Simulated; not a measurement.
System: NiF2, 6 atoms in the cell.

```
CELL_PARAMETERS angstrom
4.65000 0.00000 0.00000
0.00000 4.65000 0.00000
0.00000 0.00000 3.08400
ATOMIC_POSITIONS crystal
Ni 0.00000 0.00000 0.00000
Ni 0.50000 0.50000 0.50000
F 0.30400 0.30400 0.00000
F 0.69600 0.69600 0.00000
F 0.80400 0.19600 0.50000
F 0.19600 0.80400 0.50000
```

The calculation used a development build, HSE06, plane waves, PAW datasets (generated soft set 1).

Cutoff 420 eV; exchange singularity: Wigner-Seitz; k-mesh 2×2×3 Γ-centred; fixed occupations; starting moments Ni1 2, Ni2 -2 μB.

**Question.** How large is the gap on this mesh, is it direct, and where do the band edges lie (fractions of the reciprocal vectors of this cell)?

**Answer.** 5.99 eV, direct at (-0.500, -0.500, 0.000).

**Question.** List the levels near the gap for spin up at (0.000, 0.000, 0.000), (0.000, 0.000, 0.333), (0.000, -0.500, 0.000), (0.000, -0.500, 0.333), (-0.500, -0.500, 0.000), in eV from the top of the valence band (v1 is the highest filled band, c1 the lowest empty one).

**Answer.** 
| k | v4 | v3 | v2 | v1 | c1 | c2 | c3 |
| --- | --- | --- | --- | --- | --- | --- | --- |
| (0.000, 0.000, 0.000) | -1.21 | -0.20 | -0.04 | 0.00 | 6.44 | 6.53 | 6.67 |
| (0.000, 0.000, 0.333) | -1.20 | -0.35 | -0.28 | -0.19 | 6.33 | 6.37 | 9.38 |
| (0.000, -0.500, 0.000) | -0.54 | -0.54 | -0.51 | -0.16 | 6.45 | 6.64 | 8.99 |
| (0.000, -0.500, 0.333) | -0.82 | -0.45 | -0.31 | -0.16 | 6.30 | 6.65 | 11.12 |
| (-0.500, -0.500, 0.000) | -1.05 | -0.32 | -0.05 | 0.00 | 5.99 | 6.67 | 10.64 |

**Question.** List the levels near the gap for spin down at (0.000, 0.000, 0.000), (0.000, 0.000, 0.333), (0.000, -0.500, 0.000), (0.000, -0.500, 0.333), (-0.500, -0.500, 0.000), in eV from the top of the valence band (v1 is the highest filled band, c1 the lowest empty one).

**Answer.** 
```tsv
k	v4	v3	v2	v1	c1	c2	c3
(0.000, 0.000, 0.000)	-1.21	-0.20	-0.04	0.00	6.44	6.53	6.67
(0.000, 0.000, 0.333)	-1.20	-0.35	-0.28	-0.19	6.33	6.37	9.38
(0.000, -0.500, 0.000)	-0.54	-0.54	-0.51	-0.16	6.45	6.64	8.99
(0.000, -0.500, 0.333)	-0.82	-0.45	-0.31	-0.16	6.30	6.65	11.12
(-0.500, -0.500, 0.000)	-1.05	-0.32	-0.05	0.00	5.99	6.67	10.64
```

The k-mesh is coarse, so these values belong to this mesh and can lie far from the converged ones. A gap read on the mesh is an upper bound of this method's gap, since the mesh can miss a band edge. With open shells the self-consistent state may not be the lowest one.
